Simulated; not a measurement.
# A plane-wave run on IrPdS

input.yaml

```yaml
crystal:
  lattice:
    - [-0.077328, 4.882907, 3.586192]
    - [0.026194, -5.167341, 3.962988]
    - [5.777839, 0.08243, -3.813711]
  atoms:
    - { symbol: S, position: [0.727887, 0.322803, 0.974542] }
    - { symbol: S, position: [0.294765, 0.721201, 0.969863] }
    - { symbol: S, position: [0.466256, 0.554929, 0.521019] }
    - { symbol: S, position: [0.057613, 0.947407, 0.44631] }
    - { symbol: Pd, position: [0.872771, 0.529305, 0.768149] }
    - { symbol: Pd, position: [0.754218, 0.125936, 0.34531] }
    - { symbol: Pd, position: [0.895034, 0.099653, 0.759477] }
    - { symbol: Pd, position: [0.285672, 0.087997, 0.21775] }
    - { symbol: Ir, position: [0.651753, 0.606245, 0.248039] }
    - { symbol: Ir, position: [0.351584, 0.389143, 0.69196] }
    - { symbol: Ir, position: [0.111481, 0.576405, 0.263433] }
    - { symbol: Ir, position: [0.320152, 0.880089, 0.795939] }
kpoints:
  mp_grid: { grid: [4, 4, 3], shift: [0.0, 0.0, 0.0] }
magnetization:
  spin_polarized: false
scf:
  occupations: { method: fermi_dirac }
  lower_state_search: "off"
  max_iter: 200
hamiltonian:
  pseudopotentials: { kind: paw }
  xc: pbe
basis:
  ecutwfc: 420
  fft_grid_basis: typed
output:
  forces: true
  stress: true
  eigenvalues: true
  bader: true
  populations: true
  elf: true
  write_potential: true
  volumetric_format: npy
  dos:
    e_range: [-12, 8]
    de: 0.05
    projected: { site_lists: { Ir: [Ir], Pd: [Pd], S: [S] } }
checkpoint:
  read: saved_state
```

The run starts from an earlier solution of this cell. 

Excerpt of what it printed:

```
Pseudopotentials: kind: paw
Pseudopotential: S, paw, valence charge 6, recommended cutoff 420 eV (normal), S.paw
Pseudopotential: Pd, paw, valence charge 18, recommended cutoff 420 eV (normal), Pd.paw
Pseudopotential: Ir, paw, valence charge 17, recommended cutoff 420 eV (normal), Ir.paw
Functional definition: PBE
  exchange = pbe_x(kappa = kappa, mu = beta*pi^2/3)
  correlation = pbe_c(beta = beta)
Crystal: 12 atoms, lattice volume = 217.873 Å³
Basis set: ecut = 420 eV, 4263 PW (Γ), exchange–correlation on 90×90×96 points (8 copies of the dense FFT grid, shifted against one another)
Bands: 99, of which v1, the nominal top of the filled ones, is band 82 counted from 1 (81 counted from 0)
Symmetry: 1 space group operations
Space group: P1 (ITA 1), of the structure as read, at distance tolerance 6.0e-5 Å
k-points: 26 of 48 (time reversal used)
Initial density: read from a saved state, or passed on in memory by an earlier SCF of this step, an earlier step, the calling program or the single point that the run made first
Functional: x = pbe(κ = 0.804, μ = 0.2195), c = pbe(β = 0.0667)
SCF iter   1: F=—  Δρ=1.66e-3  dr2=1.43e-3
SCF iter   2: F=—  Δρ=3.82e-4  dr2=4.51e-4
SCF iter   3: F=—  Δρ=1.78e-4  dr2=1.24e-4
SCF iter   4: F=—  Δρ=6.54e-5  dr2=1.13e-5
SCF iter   5: F=—  Δρ=1.71e-5  dr2=1.12e-6
SCF iter   6: F=—  Δρ=6.00e-6  dr2=1.02e-7
SCF iter   7: F=-79233.4287 eV  Δρ=1.78e-6  dr2=8.69e-9
Free energy (F): -79233.4287 eV
Harris-Foulkes:  -79233.4287 eV  (|F-HF|=5.02e-9)
Internal energy: -79233.0699 eV  (E = F + TS)
E sigma→0 (E₀):  -79233.2493 eV
Entropy (-TS):   -0.3588 eV (-29.897 meV/atom)
Fermi energy:    14.1782 eV
--- Per-component energies (eV) ---
  E_band       = -1872.3906
  E_kinetic    = 4990.3624
  E_local      = -17272.4543  (includes V_loc(G=0)·N_el)
  E_nonlocal   = 1288.7004
  E_hartree    = 6892.8418
  E_xc         = -2126.3555
  E_vxc        = -2384.9308  (∫ρ·V_xc dr)
  E_paw        = -54306.0834  (= ΣΔE_a)
  E_vpaw       = -2279.7511  (= ΣTr[D̂ρ^β])
  E_aug_tail   = 0.0011  (compensation charges beyond the density's cutoff)
  E_ewald      = -18700.0825
  E_smearing   = -0.3588  (= −TS)
--- Forces (eV/Å), atoms counted from 1 ---
  atom   1  S     -1.3847    -0.5572    -1.4733
  atom   2  S      6.8932     5.6058    -7.2325
  atom   3  S     -3.1058    -0.9192     4.1874
  atom   4  S      0.3110    -0.1409    -0.2559
  atom   5  Pd    -0.4156    -0.7635    -0.7821
  atom   6  Pd     0.0626     1.0812     0.7689
  atom   7  Pd     0.2266     0.6687     0.0592
  atom   8  Pd     0.1111    -1.1075    -0.2337
  atom   9  Ir    -0.2436    -0.3652    -0.4758
  atom  10  Ir     2.1444     0.7237    -4.0018
  atom  11  Ir     1.4809     0.3696     0.8081
  atom  12  Ir    -6.0800    -4.5956     8.6315
--- Stress (GPa, compression-positive) ---
       -1.7673       5.4946      -7.2214
        5.4946      -6.1016      -5.1203
       -7.2214      -5.1203       7.5918
  P = ⅓ Tr σ = -0.0924 GPa (-0.924 kbar)
--- Löwdin populations: 12 sites ---
  site symbol       q [e]
     0      S      6.2296
     1      S      5.9838
     2      S      6.1262
     3      S      6.3282
     4     Pd     17.2825
     5     Pd     17.4172
     6     Pd     17.4019
     7     Pd     17.3661
     8     Ir     16.8237
     9     Ir     16.8789
    10     Ir     16.8258
    11     Ir     17.0357
  spilling = 0.0140 (of n_electrons = 164.0000)
--- Bader charges: 12 sites ---
  site symbol  charge [e]  shift [e]
     0      S     -0.3068     0.0079
     1      S      0.0018     0.0057
     2      S     -0.2752     0.0058
     3      S     -0.3813     0.0048
     4     Pd      0.1896     0.0050
     5     Pd      0.0894     0.0016
     6     Pd      0.1096     0.0025
     7     Pd      0.1283     0.0018
     8     Ir      0.1743     0.0033
     9     Ir      0.1471     0.0042
    10     Ir      0.1685     0.0050
    11     Ir     -0.0451     0.0008
```

Origin: a cell with some sites substituted, so it need not be a known compound. Caveats: many states at the Fermi level without spin polarisation, so a magnetic state may lie lower; the k mesh is coarse if the cell is a metal; atoms or cell far from equilibrium.

Run time: the run behind this (12 atoms in its input) took 2.8 min on 2 threads (processor not recorded). The program was a development build.
